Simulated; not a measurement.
Input

```yaml
crystal:
  lattice:
    - [2.7923319513, 0.0, 0.0]
    - [0.0, 2.7923319513, 0.0]
    - [0.0, 0.0, 2.7923319513]
  atoms:
    - { symbol: Co, position: [0.0, 0.0, 0.0], spin: 0.851 }
    - { symbol: Co, position: [0.5, 0.5, 0.5], spin: -0.851 }
hamiltonian:
  xc: revpbe
  pseudopotentials:
    kind: paw
    paw:
      Co: "pseudopotentials/Co.paw"
basis:
  ecutwfc: 420
  fft_grid_basis: typed
kpoints:
  mp_grid: { grid: [18, 18, 18], shift: [0, 0, 0] }
magnetization:
  spin_polarized: true
scf:
  occupations: { method: fermi_dirac, width: 0.05 }
```

Output

```
Engine: dft, x86_64-unknown-linux-gnu
Pseudopotentials: kind: paw
Pseudopotential: Co, paw, valence charge 17, recommended cutoff 420 eV (normal) 
Functional definition: revPBE
  parameter kappa = 1.245
  parameter beta = 0.06672455060314922
  exchange = pbe_x(kappa = kappa, mu = beta*pi^2/3)
  correlation = pbe_c(beta = beta)
Crystal: 2 atoms, lattice volume = 21.772 Å³
Basis set: ecut = 420 eV, 437 PW (Γ)
Bands: 22, of which v1, the nominal top of the filled ones, is band 17 counted from 1 (16 counted from 0)
Symmetry: 48 space group operations
Space group: Pm-3m (ITA 221), of the structure as read, at distance tolerance 2.8e-5 Å
Magnetic group: BNS 221.97 (UNI 1599), of the structure as read, at distance tolerance 2.8e-5 Å
k-points: 220 of 5832
Non-local potential: Co, projectors of the file, l = 0: 3, l = 1: 2, l = 2: 3, l = 3: 1
PAW form: soft (Blöchl's): semilocal exchange-correlation on the pseudo side does not see the compensation charge
PAW frozen core: Co, regenerated for the run's functional, and the local potential with it (the file was generated under x = pbe(κ = 0.804, μ = 0.2195149727645171), c = pbe(β = 0.06672455060314922))
PAW one-centre angular grid: Co, 590 points (default); XC on 64 Gauss nodes
Initial density: superposition of atomic densities (chi_scale 0.1, normalization cell)
Starting moments: Σ|m| = 1.702 μB on 2 of 2 sites
Starting magnetic order: antiferromagnet; a translation exchanges its spin sublattices: spin-degenerate at every k-point
Initial wavefunctions: pseudopotential atomic-orbital guess
Functional: x = revpbe(κ = 1.245, μ = 0.2195149727645171), c = pbe(β = 0.06672455060314922)
SCF iter   1: F=—  HF=-10257.680993 eV  |F-HF|=—  |Δ(HF+E_count)|=         —  Δρ=8.12e-2 (↑8.12e-2 ↓8.12e-2)  dr2=1.91e0  dr2_m=5.62e-1  M=0.000 μB ∫|m|=2.227 μB  β_m=0.30  ethr=3.10e-3  ⟨swp⟩=4.8  Hψ=18014  notcnv=0
Mixer restart at iter 1: flushing history
SCF iter   2: F=—  HF=-10257.126974 eV  |F-HF|=—  |Δ(HF+E_count)|=   5.54e-1  Δρ=4.04e-2 (↑4.04e-2 ↓4.04e-2)  dr2=1.41e-1  dr2_m=2.83e-1  M=0.000 μB ∫|m|=2.215 μB  β_m=0.40  ethr=3.10e-3  ⟨swp⟩=2.9  Hψ=9372  notcnv=0
SCF iter   3: F=—  HF=-10257.873631 eV  |F-HF|=—  |Δ(HF+E_count)|=   7.47e-1  Δρ=8.00e-3 (↑8.00e-3 ↓8.00e-3)  dr2=2.12e-3  dr2_m=1.12e-2  M=0.000 μB ∫|m|=2.070 μB  β_m=0.46  ethr=4.14e-4  ⟨swp⟩=2.4  Hψ=6958  notcnv=0
SCF iter   4: F=—  HF=-10258.253849 eV  |F-HF|=—  |Δ(HF+E_count)|=   3.80e-1  Δρ=1.13e-2 (↑1.13e-2 ↓1.13e-2)  dr2=4.30e-2  dr2_m=8.26e-3  M=0.000 μB ∫|m|=1.949 μB  β_m=0.46  ethr=6.24e-6  ⟨swp⟩=2.0  Hψ=9695  notcnv=0
...
iter 1 solved again at ethr=9.38e-12 eV; its pass at ethr=3.10e-3 eV (dr2=3.19e-9 eV) is discarded
SCF iter   1: F=—  HF=-10259.106864 eV  |F-HF|=—  |Δ(HF+E_count)|=         —  Δρ=4.48e-6 (↑4.48e-6 ↓1.58e-6)  dr2=3.41e-9  dr2_m=6.90e-10  M=-3.500 μB ∫|m|=3.796 μB  β_m=0.30  ethr=9.38e-12  ⟨swp⟩=1.2  Hψ=38136  notcnv=0
SCF iter   2: F=-10259.106863 eV  HF=-10259.106864 eV  |F-HF|=6.58e-8  |Δ(HF+E_count)|=   3.29e-9  Δρ=1.54e-5 (↑1.54e-5 ↓5.08e-6)  dr2=7.66e-8  dr2_m=5.45e-9  M=-3.500 μB ∫|m|=3.796 μB  ethr=9.38e-12  ⟨swp⟩=2.9  Hψ=21056  notcnv=0
SCF 4 converged in 2 iterations: F = -10259.106863 eV  dr2 = 7.66e-8
WARN: the starting moments were not kept: 1 of 2 ended reversed and 1 kept their direction, counting a site from 0.1 of the cell's largest site moment. The largest reversed, site 0 (counted from 0, in the order of the report's site_moments_mub), started with +0.851 μB and closes at -1.8e0 μB in its sphere. The starting moments cancel, and the net magnetisation is 3.6e0 μB in size, over 0.1 of its absolute magnetisation of 3.7e0 μB. The SCF closed on another magnetic arrangement than the starting moments describe; that does not show which of the two is lower. This SCF took its magnetisation from a saved state (the deck's checkpoint.read, a session's seed or a resume), or from the single point or search that the run made first, and not from the starting moments. Where the run's atoms have moved since that state, how it is taken is a key of its own (checkpoint.density_extrapolation: follow_atoms, where typed, takes the whole of its magnetisation to them with its atoms, but for some exceptions; the density_extrapolation keyword of a session's seed is the same key). To be rid of a resumed run's state, run its deck in a fresh run directory. To be rid of the state of a single point that the run made first, give starting moments in the input or, where a deck that gives them still makes one, type scf.lower_state_search: off. To try another start, run it without that state.
SCF converged after 2 iterations
Magnetization: -3.5002 μB (15.2499 up, 18.7501 down)
Absolute magnetization: 3.7966 μB (∫|ρ↑−ρ↓|, with the PAW one-centre terms)
Spin contamination: 0.0587 ħ² per cell (⟨S²⟩ above its minimum at these occupations)
Per-site moments (μB) at R_I (Å): [(-1.8189234311990172, 0.9975200423202184), (-1.8190041226550084, 0.9975200423202184)]
Free energy (F): -10259.106863 eV
Harris-Foulkes:  -10259.106864 eV  (|F-HF|=6.58e-8)
Internal energy: -10259.082561 eV  (E = F + TS)
E sigma→0 (E₀):  -10259.094712 eV
Entropy (-TS):   -0.024302 eV (-12.151 meV/atom)
Fermi energy:    19.108156 eV
--- Per-component energies (eV) ---
  E_band       = -488.936105
  E_kinetic    = 906.122502
  E_local      = -5671.039512  (includes V_loc(G=0)·N_el)
  E_nonlocal   = 907.818700
  E_hartree    = 2377.268402
  E_xc         = -318.185485
  E_vxc        = -410.131076  (∫ρ·V_xc dr)
  E_paw        = -3037.340734  (= ΣΔE_a)
  E_vpaw       = -976.242701  (= ΣTr[D̂ρ^β])
  E_aug_tail   = 0.000172  (compensation charges beyond the density's cutoff)
  E_ewald      = -5423.660698
  E_core_change = -0.065908  (= ΣΔE_core)
  E_smearing   = -0.024302  (= −TS)
  E_closure    = 0.000000  (closes the sum)
  Σ components = -10259.106863   (vs F -10259.106863, Δ=0.00e0)
--- Band table (eV; the first three rows and the last of 440) ---
  k-point 0 ↑: bands = ["-75.3458", "-75.2380", "-38.6437", "-38.6437", "-38.6437", "-38.3891", "-38.3891", "-38.3891", "9.7091", "15.1813", "15.1813", "17.5563", "17.5563", "17.5563", "19.4717", "19.4717", "20.0438", "20.0438", "20.0438", "28.5540", "28.5540", "28.5540"]
  k-point 1 ↑: bands = ["-75.3449", "-75.2387", "-38.6434", "-38.6417", "-38.6417", "-38.3927", "-38.3909", "-38.3909", "9.7745", "15.2023", "15.2120", "17.5541", "17.5541", "17.5744", "19.4387", "19.4845", "19.9803", "19.9803", "20.0242", "28.1183", "28.6867", "28.6867"]
  k-point 2 ↑: bands = ["-75.3421", "-75.2406", "-38.6422", "-38.6356", "-38.6356", "-38.4032", "-38.3963", "-38.3963", "9.9695", "15.2603", "15.3037", "17.5488", "17.5488", "17.6283", "19.3406", "19.5217", "19.8032", "19.8032", "19.9659", "27.0714", "29.0712", "29.0712"]
  k-point 219 ↓: bands = ["-77.4970", "-77.4968", "-40.7292", "-40.7292", "-40.7292", "-40.7291", "-40.7291", "-40.7291", "15.1071", "15.1071", "15.1071", "15.1071", "15.1071", "15.1071", "17.2808", "17.2808", "17.2809", "17.2809", "26.9592", "26.9592", "26.9592", "26.9592"]
```

Command:

```sh
dft run input.yaml --threads 2 --pin off --max-ram 5120MiB --backend cpu --events-out ev --progress --plain --runs-dir out
```

On 2 threads of Intel(R) Xeon(R) Platinum 8559C (Emerald Rapids) (shared host) this took about 52 s of wall time and 98 s of CPU time.
